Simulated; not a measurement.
# Relaxing gallium (simple cubic)

Computed with an electronic-structure code, DFT, RPBE, plane waves (420 eV) with PAW, scalar-relativistic. The PAW files were generated under PBE, with cores re-solved for the functional.

k-point mesh 11×11×11, Fermi-Dirac smearing 0.1 eV, no spin polarisation. Cell and atoms relax.

Starting structure:

```
Ga
1.0
     2.76603    0.00000    0.00000
     0.00000    2.76603    0.00000
     0.00000    0.00000    2.76603
Ga
1
Direct
  0.00000 0.00000 0.00000
```

Q: What cell does the relaxation end in?

A: Pm-3m with a = 2.762 Å; 21.08 Å³ per atom against 21.16 at the start (-0.4 %).

Q: How much energy does the relaxation gain?

A: 0.1 meV per atom.

Path of the relaxation (the plane waves are chosen anew near the end, which can shift the energy a little):

```tsv
step	E − E(final) (meV/atom)	V (Å³/atom)	P (GPa)	max force (eV/Å)
0	0.06	21.163	-0.19	0.000
1	-0.03	21.080	-0.05	0.000
2	0.00	21.080	-0.05	0.000
```

Cost: the RPBE relaxation behind this took 2.9 s of wall time on 2 threads of Arm Neoverse N1. The command was `dft run input.yaml --threads 2 --pin off --max-ram 5120MiB --backend cpu --events-out ev --progress --plain --runs-dir out`. The host was shared, so the time is rough. The program was a development build.
